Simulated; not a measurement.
# N on Ni(100): change of the work function, part 3 of 4

Aim: the work function of Ni(100) at several coverages of N (hollow site), and the dipole that each adsorbate carries.

Plane-wave DFT, PBE, built-in PAW.

So far, work function, upper face (eV): step 2 (the clean slab) 4.88; step 3 (37 atoms, coverage 0.111 ML, cell 3x3) 4.99.

**4. Adsorbate added, k-mesh 6×6×1, coverage 0.25 ML**

System of this step: Ni16N (N/Ni(100)). The cell holds 17 atoms: 16 Ni and 1 N. Cell: a = 4.978 Å, b = 4.978 Å, c = 24.203 Å, α = 90.0°, β = 90.0°, γ = 90.0°. Vacuum lies along c.

Another coverage, to see how the dipoles act on each other as their distance changes.

Input file input.yaml:

```yaml
crystal:
  lattice:
    - [4.9780317396, 0.0, 0.0]
    - [0.0, 4.9780317396, 0.0]
    - [0.0, 0.0, 24.2033365698]
  atoms:
    - { symbol: Ni, position: [0.25, 0.25, 0.3718495578], spin: 0.76 }
    - { symbol: Ni, position: [0.0, 0.0, 0.4445668046], spin: 0.69 }
    - { symbol: Ni, position: [0.25, 0.25, 0.5181991719], spin: 0.7 }
    - { symbol: Ni, position: [0.0, 0.0, 0.5881677332], spin: 0.76 }
    - { symbol: Ni, position: [0.25, 0.75, 0.3718495578], spin: 0.76 }
    - { symbol: Ni, position: [0.0, 0.5, 0.4445668046], spin: 0.69 }
    - { symbol: Ni, position: [0.25, 0.75, 0.5181991719], spin: 0.7 }
    - { symbol: Ni, position: [0.0, 0.5, 0.5881677332], spin: 0.76 }
    - { symbol: Ni, position: [0.75, 0.25, 0.3718495578], spin: 0.76 }
    - { symbol: Ni, position: [0.5, 0.0, 0.4445668046], spin: 0.69 }
    - { symbol: Ni, position: [0.75, 0.25, 0.5181991719], spin: 0.7 }
    - { symbol: Ni, position: [0.5, 0.0, 0.5881677332], spin: 0.76 }
    - { symbol: Ni, position: [0.75, 0.75, 0.3718495578], spin: 0.76 }
    - { symbol: Ni, position: [0.5, 0.5, 0.4445668046], spin: 0.69 }
    - { symbol: Ni, position: [0.75, 0.75, 0.5181991719], spin: 0.7 }
    - { symbol: Ni, position: [0.5, 0.5, 0.5881677332], spin: 0.76 }
    - { symbol: "N", position: [0.25, 0.25, 0.6281504422] }
magnetization:
  spin_polarized: true
kpoints:
  mp_grid: { grid: [6, 6, 1] }
hamiltonian:
  xc: pbe
scf:
  occupations: { method: fermi_dirac, width: 0.1 }
  convergence: { dr2_threshold: 1.0e-08 }
efield:
  axis: 3
  dipole_correction: true
  ramp_position: 0.97
  ramp_width: 0.06
relax:
  f_tol: 0.02
  max_steps: 60
  constraints: [{ sites: [0, 1, 4, 5, 8, 9, 12, 13] }]
output:
  dos: { projected: true, e_range: [-8, 4] }
  write_potential: true
  write_density: true
  volumetric_format: npy
  elf: true
```

Run with:

```console
$ dft run input.yaml --threads 4 --pin off --max-ram 16384MiB --backend cpu --events-out ev --progress --plain --runs-dir out
```

Numbers of over 12 decimals in the logs are rounded to 6 here.

Output:

```text
[...]
Crystal: 17 atoms, lattice volume = 599.778 Å³
Basis set: ecut = 420 eV, 11757 PW (Γ), exchange–correlation on 72×72×324 points (8 copies of the dense FFT grid, shifted against one another)
Bands: 183, of which v1, the nominal top of the filled ones, is band 147 counted from 1 (146 counted from 0)
Symmetry: 8 space group operations
k-points: 10 of 36
[...]
Starting moments: Σ|m| = 11.64 μB on 16 of 17 sites
[...]
SCF iter   1: F=—  HF=-93798.976719 eV  |F-HF|=—  |Δ(HF+E_count)|=         —  Δρ=2.86e-2 (↑1.74e-2 ↓2.86e-2)  dr2=1.64e1  dr2_m=1.04e0  M=12.440 μB ∫|m|=12.923 μB  β_m=1.00  ethr=3.10e-3  p=0.000 e·Å  D=2.45e-7 V/Å  ΔV_dip=-0.00 eV  dr2_dipole=1.02e0  V_vac-E_F(+/−)=7.21/7.21 eV  ⟨swp⟩=10.8  Hψ=19150  notcnv=0  defer=177
[...]
SCF iter  19: F=-93813.228046 eV  HF=-93813.228046 eV  |F-HF|=4.66e-10  |Δ(HF+E_count)|=   1.79e-8  Δρ=4.55e-7 (↑2.65e-7 ↓4.55e-7)  dr2=3.85e-9  dr2_m=2.09e-10  M=9.739 μB ∫|m|=10.969 μB  ethr=1.00e-12  p=-0.104 e·Å  D=-3.14e-2 V/Å  ΔV_dip=0.76 eV  dr2_dipole=7.99e-10  V_vac-E_F(+/−)=5.65/4.89 eV  ⟨swp⟩=14.9  Hψ=29956  notcnv=0
SCF 1 converged in 19 iterations: F = -93813.228046 eV  dr2 = 3.85e-9
[...]
relax step   1: F+E_penalty+E_count = -93813.22804620 eV  Δ(F+E_penalty+E_count) = +0.000e0 eV  max|allowed force component| = 2.762e0 eV/Å  Δτ_max = 0.0000 Å  (19 SCF iters, accepted)
[...]
SCF iter  16: F=-93813.544876 eV  HF=-93813.544876 eV  |F-HF|=5.09e-9  |Δ(HF+E_count)|=  1.31e-10  Δρ=5.66e-7 (↑1.16e-7 ↓5.66e-7)  dr2=5.61e-9  dr2_m=3.17e-10  M=9.493 μB ∫|m|=10.708 μB  ethr=1.00e-12  p=-0.084 e·Å  D=-2.52e-2 V/Å  ΔV_dip=0.61 eV  dr2_dipole=1.10e-9  V_vac-E_F(+/−)=5.50/4.89 eV  ⟨swp⟩=11.2  Hψ=22736  notcnv=0
SCF 2 converged in 16 iterations: F = -93813.544876 eV  dr2 = 5.61e-9
relax step   2: F+E_penalty+E_count = -93813.54487630 eV  Δ(F+E_penalty+E_count) = -3.168e-1 eV  max|allowed force component| = 2.088e0 eV/Å  Δτ_max = 0.0906 Å  (16 SCF iters, accepted)
SCF iter   1: F=—  HF=-93814.004066 eV  |F-HF|=—  |Δ(HF+E_count)|=         —  Δρ=6.62e-3 (↑6.62e-3 ↓6.08e-3)  dr2=3.86e-1  dr2_m=7.89e-2  M=9.127 μB ∫|m|=10.351 μB  β_m=1.00  ethr=1.08e-3  p=-0.084 e·Å  D=-2.52e-2 V/Å  ΔV_dip=0.61 eV  dr2_dipole=1.23e-2  V_vac-E_F(+/−)=5.48/4.87 eV  ⟨swp⟩=4.8  Hψ=9455  notcnv=0  defer=343
[...]
SCF iter  14: F=-93813.915040 eV  HF=-93813.915040 eV  |F-HF|=1.19e-8  |Δ(HF+E_count)|=   8.61e-9  Δρ=3.22e-7 (↑3.05e-7 ↓3.22e-7)  dr2=1.11e-9  dr2_m=2.67e-10  M=8.898 μB ∫|m|=10.060 μB  ethr=2.47e-12  p=-0.044 e·Å  D=-1.34e-2 V/Å  ΔV_dip=0.32 eV  dr2_dipole=1.04e-11  V_vac-E_F(+/−)=5.21/4.89 eV  ⟨swp⟩=12.3  Hψ=26786  notcnv=0
SCF 3 converged in 14 iterations: F = -93813.915040 eV  dr2 = 1.11e-9
[...]
relax step   3: F+E_penalty+E_count = -93813.91503978 eV  Δ(F+E_penalty+E_count) = -3.702e-1 eV  max|allowed force component| = 2.942e-1 eV/Å  Δτ_max = 0.1981 Å  (14 SCF iters, accepted)
[...]
relax step   4: F+E_penalty+E_count = -93813.94234197 eV  Δ(F+E_penalty+E_count) = -2.730e-2 eV  max|allowed force component| = 2.598e-1 eV/Å  Δτ_max = 0.0475 Å  (14 SCF iters, accepted)
[...]
relax step   5: F+E_penalty+E_count = -93813.96502994 eV  Δ(F+E_penalty+E_count) = -2.269e-2 eV  max|allowed force component| = 8.274e-2 eV/Å  Δτ_max = 0.1577 Å  (15 SCF iters, accepted)
[...]
relax step   6: F+E_penalty+E_count = -93813.96749083 eV  Δ(F+E_penalty+E_count) = -2.461e-3 eV  max|allowed force component| = 4.779e-2 eV/Å  Δτ_max = 0.0265 Å  (14 SCF iters, accepted)
SCF iter   1: F=—  HF=-93813.968724 eV  |F-HF|=—  |Δ(HF+E_count)|=         —  Δρ=9.17e-4 (↑9.17e-4 ↓8.50e-4)  dr2=8.22e-3  dr2_m=1.82e-3  M=8.780 μB ∫|m|=9.901 μB  β_m=1.00  ethr=3.50e-5  p=-0.029 e·Å  D=-8.64e-3 V/Å  ΔV_dip=0.21 eV  dr2_dipole=1.43e-3  V_vac-E_F(+/−)=5.10/4.89 eV  ⟨swp⟩=3.0  Hψ=7635  notcnv=0  defer=366
[...]
SCF iter  13: F=-93813.968636 eV  HF=-93813.968636 eV  |F-HF|=4.89e-9  |Δ(HF+E_count)|=   1.31e-8  Δρ=9.20e-7 (↑1.60e-7 ↓9.20e-7)  dr2=9.21e-9  dr2_m=8.99e-10  M=8.760 μB ∫|m|=9.878 μB  ethr=1.00e-12  p=-0.027 e·Å  D=-8.13e-3 V/Å  ΔV_dip=0.20 eV  dr2_dipole=7.00e-10  V_vac-E_F(+/−)=5.09/4.89 eV  ⟨swp⟩=10.9  Hψ=23477  notcnv=0
SCF 7 converged in 13 iterations: F = -93813.968636 eV  dr2 = 9.21e-9
relax step   7: F+E_penalty+E_count = -93813.96863619 eV  Δ(F+E_penalty+E_count) = -1.145e-3 eV  max|allowed force component| = 1.479e-2 eV/Å  Δτ_max = 0.0335 Å  (13 SCF iters, accepted)
[...]
SCF converged after 13 iterations
Magnetization: 8.7601 μB (150.8800 up, 142.1200 down)
Absolute magnetization: 9.8870 μB (∫|ρ↑−ρ↓|, with the PAW one-centre terms)
[...]
Per-site moments (μB) at R_I (Å): [(0.755525, 1.026719), (0.688593, 1.022858), (0.594388, 0.890401), (0.215787, 0.754174), (0.756724, 1.026719), (0.688593, 1.022858), (0.693928, 1.022858), (0.215787, 0.754174), (0.756724, 1.026719), (0.688593, 1.022858), (0.693928, 1.022858), (0.215787, 0.754174), (0.767087, 1.026719), (0.688593, 1.022858), (0.557656, 1.016540), (0.215787, 0.754174), (0.013063, 0.754174)]
Free energy (F): -93813.968636 eV
[...]
Internal energy: -93813.051099 eV  (E = F + TS)
E sigma→0 (E₀):  -93813.509868 eV
Entropy (-TS):   -0.917537 eV (-53.973 meV/atom)
Fermi energy:    1.943446 eV
Dipole field:    D = -0.008111 V/Å  (p = -0.026883 e·Å, saw-weighted, corrected)
Work function:   Φ+ = 5.0899 eV   Φ− = 4.8936 eV
[...]
--- Forces (eV/Å), atoms counted from 1 ---
  atom   1  Ni     0.00000000     0.00000000     0.31275820
  atom   2  Ni    -0.01686844    -0.01686844    -0.32497689
  atom   3  Ni     0.00000000     0.00000000     0.01478887
  atom   4  Ni     0.00314787     0.00314787    -0.00140165
  atom   5  Ni    -0.00000000     0.00000000     0.31214736
  atom   6  Ni    -0.01686844     0.01686844    -0.32497689
  atom   7  Ni     0.00000000     0.00000000     0.00249943
  atom   8  Ni     0.00314787    -0.00314787    -0.00140165
  atom   9  Ni     0.00000000     0.00000000     0.31214736
  atom  10  Ni     0.01686844    -0.01686844    -0.32497689
  atom  11  Ni    -0.00000000     0.00000000     0.00249943
  atom  12  Ni    -0.00314787     0.00314787    -0.00140165
  atom  13  Ni     0.00000000     0.00000000     0.35956805
  atom  14  Ni     0.01686844     0.01686844    -0.32497689
  atom  15  Ni     0.00000000     0.00000000    -0.00598115
  atom  16  Ni    -0.00314787    -0.00314787    -0.00140165
  atom  17  N      0.00000000     0.00000000    -0.00494258
  max |Σ_I F_I| component: 2.92e-5 eV/Å
--- Band table (eV; the first three rows and the last of 20) ---
  k-point 0 ↑: bands = [... 143 lower, 1.4687, 1.5011, 1.5037, 1.5742, 1.7567, 1.7593, 2.2528, 2.2528, ... 32 higher]
  k-point 1 ↑: bands = [... 143 lower, 1.4183, 1.4321, 1.4845, 1.5396, 1.6001, 1.6192, 1.7876, 1.8741, ... 32 higher]
  k-point 2 ↑: bands = [... 143 lower, 1.3620, 1.3890, 1.4138, 1.4495, 1.4663, 1.4887, 1.7772, 1.7998, ... 32 higher]
  k-point 9 ↓: bands = [... 143 lower, 1.6700, 1.9934, 2.0373, 2.0373, 2.1563, 2.1563, 2.1776, 2.2056, ... 32 higher]
--- Relaxed structure (7 steps of the walk, 7 accepted, 0 SCFs on fresh bases) ---
  F+E_penalty+E_count = -93813.96863619 eV   max|allowed force component| = 1.479e-2 eV/Å
  atoms:
    - { symbol: Ni, position: [0.25, 0.25, 0.371850] }
    - { symbol: Ni, position: [0.0, 0.0, 0.4445668046] }
    - { symbol: Ni, position: [0.25, 0.25, 0.516909] }
    - { symbol: Ni, position: [-0.00471301, -0.00471301, 0.591358] }
    - { symbol: Ni, position: [0.25, 0.750000, 0.371850] }
    - { symbol: Ni, position: [0.0, 0.5, 0.4445668046] }
    - { symbol: Ni, position: [0.25, 0.750000, 0.516736] }
    - { symbol: Ni, position: [-0.00471301, 0.504713, 0.591358] }
    - { symbol: Ni, position: [0.750000, 0.25, 0.371850] }
    - { symbol: Ni, position: [0.5, 0.0, 0.4445668046] }
    - { symbol: Ni, position: [0.750000, 0.25, 0.516736] }
    - { symbol: Ni, position: [0.504713, -0.00471301, 0.591358] }
    - { symbol: Ni, position: [0.750000, 0.750000, 0.371850] }
    - { symbol: Ni, position: [0.5, 0.5, 0.4445668046] }
    - { symbol: Ni, position: [0.750000, 0.750000, 0.518718] }
    - { symbol: Ni, position: [0.504713, 0.504713, 0.591358] }
    - { symbol: N, position: [0.25, 0.25, 0.606093] }
```

It took 14 min on 4 threads of Arm Neoverse V1, shared host; peak memory 3.6 GiB.

Step by step:

```tsv
step	energy less that of the first step (eV)	largest force component (eV/Å)
1	0.0000	2.7622
2	-0.3168	2.0881
3	-0.6870	0.2942
4	-0.7143	0.2598
5	-0.7370	0.0827
6	-0.7394	0.0478
7	-0.7406	0.0148
```

Forces are held to the 8 operations that the run works with; a distortion that breaks them can't arise in this run.

The atoms that moved most (Å):

```tsv
atom	dx	dy	dz	length
N17	0.000	0.000	-0.534	0.534
Ni4	-0.023	-0.023	0.077	0.084
Ni12	0.023	-0.023	0.077	0.084
Ni8	-0.023	0.023	0.077	0.084
Ni16	0.023	0.023	0.077	0.084
Ni7	0.000	0.000	-0.035	0.035
Ni11	0.000	0.000	-0.035	0.035
Ni3	0.000	0.000	-0.031	0.031
```

Final coordinates:

```xyz
17
Lattice="4.9780 0.0000 0.0000 0.0000 4.9780 0.0000 0.0000 0.0000 24.2033" Properties=species:S:1:pos:R:3
Ni    1.2445    1.2445    9.0000
Ni    0.0000    0.0000   10.7600
Ni    1.2445    1.2445   12.5109
Ni   -0.0235   -0.0235   14.3128
Ni    1.2445    3.7335    9.0000
Ni    0.0000    2.4890   10.7600
Ni    1.2445    3.7335   12.5067
Ni   -0.0235    2.5125   14.3128
Ni    3.7335    1.2445    9.0000
Ni    2.4890    0.0000   10.7600
Ni    3.7335    1.2445   12.5067
Ni    2.5125   -0.0235   14.3128
Ni    3.7335    3.7335    9.0000
Ni    2.4890    2.4890   10.7600
Ni    3.7335    3.7335   12.5547
Ni    2.5125    2.5125   14.3128
N     1.2445    1.2445   14.6695
```

Numbers from this step:

| Quantity | Value |
| --- | --- |
| energy at zero smearing | -93813.5099 eV |
| total moment | 8.760 μB |
| work function, upper face | 5.090 eV |
| work function, lower face | 4.894 eV |
| dipole along the normal | -0.02688 e·Å |
| step between the vacuum levels | 0.1963 eV |

The density of states has structure finer than the step of the table below, so its rows give means over 0.25 eV, whole bins alone (the curve runs from -8 to 1.98 eV). Peaks (eV: height): total -1.590: 58.2, -1.440: 62.8, -1.380: 52.7, -1.080: 58.9, -0.930: 66.5, -0.840: 55.3, -0.540: 58.8; up -2.140: 37.0, -1.860: 33.8, -1.140: 32.9, -1.080: 30.1, -0.900: 34.5, -0.840: 36.4, -0.600: 38.4; down -1.770: 31.0, -1.590: 33.0, -1.440: 42.4, -1.080: 28.8, -0.960: 35.9, -0.150: 30.7, 0.240: 33.3.

Table of density of states by energy, zero at the Fermi level; means over each step; values in states/eV a cell:

```tsv
energy (eV)	total	up	down
-7.75	1.34	0.672	0.667
-7.50	1.76	0.902	0.854
-7.25	1.54	0.775	0.763
-7.00	1.13	0.619	0.516
-6.75	5.95	2.98	2.97
-6.50	6.15	3.55	2.60
-6.25	5.91	2.53	3.38
-6.00	5.27	2.57	2.70
-5.75	1.58	0.747	0.837
-5.50	6.74	3.59	3.15
-5.25	2.16	1.25	0.907
-5.00	5.62	2.95	2.67
-4.75	5.26	3.10	2.17
-4.50	7.65	4.84	2.81
-4.25	10.7	7.33	3.38
-4.00	14.6	8.57	6.01
-3.75	22.7	16.3	6.44
-3.50	19.9	12.9	7.02
-3.25	29.9	13.8	16.1
-3.00	29.8	15.0	14.8
-2.75	25.9	15.5	10.4
-2.50	29.8	16.5	13.3
-2.25	42.1	27.2	14.9
-2.00	32.6	17.7	14.9
-1.75	39.9	21.0	18.9
-1.50	49.0	22.3	26.7
-1.25	44.2	25.8	18.4
-1.00	54.3	28.3	25.9
-0.75	48.6	28.6	20.0
-0.50	47.7	23.7	23.9
-0.25	31.7	5.53	26.1
0.00	27.0	4.64	22.4
0.25	24.9	4.26	20.7
0.50	11.5	3.35	8.19
0.75	6.45	2.76	3.69
1.00	5.89	2.65	3.24
1.25	5.85	2.77	3.08
1.50	6.02	3.30	2.72
1.75	6.13	2.86	3.27
```

Projected DOS per atom over height of the atomic layer and energy from the Fermi level. Layers: Ni4 Ni4 Ni4 Ni4N from below.

Ten even steps from '0' (0.02 states/eV) to '9' (4.11 states/eV), each cell a mean:
```
0000
0000
0001
2221
4443
7565
9656
7566
6445
5653
3443
2452
2431
1220
0110
0000
0000
0000
0002
0000
0000
0000
```
Columns: height of the atomic layer (Å) from 9 to 14.4; rows upwards: energy from the Fermi level (eV) from -7.96 to 1.95.

Projected DOS per atom, spin up over height of the atomic layer and energy from the Fermi level. Layers: Ni4 Ni4 Ni4 Ni4N from below.

Ten even steps from '_' (0.01 states/eV) to '@' (2.39 states/eV), each cell a mean:
```
________
________
________
______..
____....
====++++
@@**++++
##++++++
**----==
******--
----==::
::--==::
::++==..
..--::__
__....__
________
________
________
______..
________
________
________
```
Columns: height of the atomic layer (Å) from 9 to 14.4; rows upwards: energy from the Fermi level (eV) from -7.96 to 1.95.

Projected DOS per atom, spin down over height of the atomic layer and energy from the Fermi level. Layers: Ni4 Ni4 Ni4 Ni4N from below.

Ten even steps from '_' (0.01 states/eV) to '@' (1.89 states/eV), each cell a mean:
```
________
________
______..
++====::
@@####==
@@++##++
@@**++##
##******
==++++++
======--
::==----
::**++::
..::::..
..::..__
________
________
________
______..
______::
________
________
________
```
Columns: height of the atomic layer (Å) from 9 to 14.4; rows upwards: energy from the Fermi level (eV) from -7.96 to 1.95.

Site moment by atom:

```tsv
atom	site moment (μB)
Ni1	0.756
Ni2	0.689
Ni3	0.594
Ni4	0.216
Ni5	0.757
Ni6	0.689
Ni7	0.694
Ni8	0.216
Ni9	0.757
Ni10	0.689
Ni11	0.694
Ni12	0.216
Ni13	0.767
Ni14	0.689
Ni15	0.558
Ni16	0.216
N17	0.013
```

Spin density in the ca plane at fractional y = 0.250, with atoms of Ni and N within 0.2 Å of it.

Values in e/Å³, 7 rows by 16 columns, each cell a mean:
```
0.0 0.0 0.1 0.0 0.0 0.0 0.1 0.0 0.0 0.0 0.0 0.0 0.0 0.0 0.0 0.0
0.0 0.0 1.0 0.2 0.0 0.2 0.9 0.0 0.0 0.0 0.0 0.0 0.0 0.0 0.0 0.0
0.0 0.0 0.2 0.0 0.0 0.0 0.2 0.0 0.0 0.0 0.0 0.0 0.0 0.0 0.0 0.0
0.0 0.0 0.0 0.0 0.0 0.0 0.0 0.0 0.0 0.0 0.0 0.0 0.0 0.0 0.0 0.0
0.0 0.0 0.5 0.1 0.0 0.1 0.4 0.0 0.0 0.0 0.0 0.0 0.0 0.0 0.0 0.0
0.0 0.0 0.8 0.1 0.0 0.1 0.6 0.0 0.0 0.0 0.0 0.0 0.0 0.0 0.0 0.0
0.0 0.0 0.0 0.0 0.0 0.0 0.0 0.0 0.0 0.0 0.0 0.0 0.0 0.0 0.0 0.0
```
Columns run along c (16.0 Å, from fractional 0.27 to 0.93 of the cell), rows up along a (5.0 Å). Atoms in or near the plane, at fractional coordinates: Ni at (0.37, 0.25), Ni at (0.52, 0.25), Ni at (0.37, 0.75), Ni at (0.52, 0.75), N at (0.61, 0.25).

Valence density in the ca plane at fractional y = 0.250, with atoms of Ni and N within 0.2 Å of it. It is the smooth field of the valence electrons, not physical close to the nuclei.

Ten steps, logarithmic in the rise over the least value, from '0' (0 e/Å³) to '9' (44 e/Å³), each cell a mean:
```
00000011111111111110010000000000000000000000
00000145421000125531000000000000000000000000
00000379731000158962000000000000000000000000
00000379731000158962000000000000000000000000
00000145421000125531000000000000000000000000
00000011111111111110011000000000000000000000
00000011111111111110111100000000000000000000
00000123211011113321112210000000000000000000
00000268621000147751124421000000000000000000
00000379831000159962134431000000000000000000
00000267621000147741124421000000000000000000
00000123211011112311112210000000000000000000
00000011111111111110111100000000000000000000
```
Columns run along c (16.0 Å, from fractional 0.27 to 0.93 of the cell), rows up along a (5.0 Å). Atoms in or near the plane, at fractional coordinates: Ni at (0.37, 0.25), Ni at (0.52, 0.25), Ni at (0.37, 0.75), Ni at (0.52, 0.75), N at (0.61, 0.25).

Electrostatic potential energy in the ca plane at fractional y = 0.250, with atoms of Ni and N within 0.2 Å of it. With pseudopotentials it is smooth inside the atoms' cores, unlike the true potential.

Values in eV, 7 rows by 16 columns, each cell a mean:
```
  7   4 -16  -4   2  -5 -15   2   4   6   7   7   7   7   7   7
  7   0 -52 -22   4 -25 -50   1   6   7   7   7   7   7   7   7
  7   3 -26  -8   3  -9 -25   2   4   6   7   7   7   7   7   7
  7   5  -1   2   1   1  -1   2   2   6   7   7   7   7   7   7
  7   2 -39 -15   4 -16 -39  -6 -29   5   7   7   7   7   7   7
  7   1 -47 -19   4 -21 -46  -9 -39   4   7   7   7   7   7   7
  7   5  -5   0   2   0  -5   1   0   6   7   7   7   7   7   7
```
Columns run along c (16.0 Å, from fractional 0.27 to 0.93 of the cell; values clipped at the 3rd and 97th percentile), rows up along a (5.0 Å). Atoms in or near the plane, at fractional coordinates: Ni at (0.37, 0.25), Ni at (0.52, 0.25), Ni at (0.37, 0.75), Ni at (0.52, 0.75), N at (0.61, 0.25).

The relaxation took 7 steps and lowered the energy by 0.74 eV; the largest force on the free atoms ends at 0.015 eV/Å.

By hand: a sheet of dipoles makes a step −p/(ε₀A) in the electron's potential. With e/ε₀ = 180.95 V·Å, p = -0.02688 e·Å and A = 24.78 Å², that is −180.95 × (-0.02688) / 24.78 = +0.196 eV, and the two vacuum levels of the run differ by +0.196 eV.

The covered face has 5.09 eV, +0.21 eV against the clean one; the bare back face has moved by +0.01 eV, a measure of how thin the slab is.

(Part 3 of 4 ends here.)

[Logs are printed without paths, hosts, clocks, repeated set-up lines and the standing remarks that a program may print on its own settings, such as how far it seeks lower states.]

[Hosts, paths, dates, database ids (printed as entryN), source tags and the programs' standing remarks are cut or masked in the printed files.]

[Maps of the electrostatic potential energy from the program leave out the sawtooth potential of an applied field or a dipole correction, so their vacuum need not be flat; planar profiles and work functions include it.]

[The density of states shown here was stored with 400 of the rows of the run's finer table, so its peaks can read low, often by over a quarter, or be missed, and its means over a window can be off by a tenth or more.]
